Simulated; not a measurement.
Ti₅Ge₃ under strain — ⁷³Ge nuclear quadrupole resonance

Cell: a structure deposited in the COD, relaxed with PBE at fixed cell and then changed (z stretched by 2 %, ions relaxed).

```
CELL_PARAMETERS angstrom
7.53700 0.00000 0.00000
-3.76850 6.52723 0.00000
0.00000 0.00000 5.32746
ATOMIC_POSITIONS crystal
Ti 0.33333 0.66667 0.00000
Ti 0.66667 0.33333 0.50000
Ti 0.66667 0.33333 0.00000
Ti 0.33333 0.66667 0.50000
Ti 0.25112 0.00000 0.25000
Ti 0.25112 0.25112 0.75000
Ti 0.00000 0.25112 0.25000
Ti 0.74888 0.00000 0.75000
Ti 0.74888 0.74888 0.25000
Ti 0.00000 0.74888 0.75000
Ge 0.61019 0.00000 0.25000
Ge 0.61019 0.61019 0.75000
Ge 0.00000 0.61019 0.25000
Ge 0.38981 0.00000 0.75000
Ge 0.38981 0.38981 0.25000
Ge 0.00000 0.38981 0.75000
```

Atom numbers follow the list; atoms alike are taken as one site, whose name carries the number of the first.

Level of theory: DFT, PBE, plane waves and PAW, scalar-relativistic, 420 eV cutoff, Γ-centred 6×6×7 k-points, Fermi–Dirac smearing 0.05 eV.

⁷³Ge: I = 9/2, Q = -196.0 mb (year-2017 value). Static lattice, zero field.

Q: At which frequencies do the ⁷³Ge NQR lines lie?

A: For I = 9/2 and η = 0 the lines are |C_Q|/24 times 1, 2, 3 and 4; η shifts the lowest up most. At large η the states mix, and weaker lines appear at sums of the main ones; lines under 5 % of the strongest are left out.

```csv
site,atoms,V_zz (10²¹ V/m²),C_Q (MHz),η,line frequencies (MHz)
Ge,"11, 12, 13, 14, 15, 16",8.51,-40.4,0.51,"3.15, 3.82, 4.77, 6.58, 6.97"
```

The run finds no gap above 0.1 eV (a metal, or nearly one), so the gradients can move by 10 % or more with the k-mesh.

The run behind this (16 atoms in its input) needed 52 s (wall time) on 4 threads of Intel Xeon Platinum 8375C (Ice Lake), with a peak memory of 1.6 GiB. Launch command: `dft run input.yaml --threads 4 --pin off --max-ram 8192MiB --backend cpu --events-out ev --progress --plain --runs-dir out`. The host was shared, so the time is rough. The program was a development build.
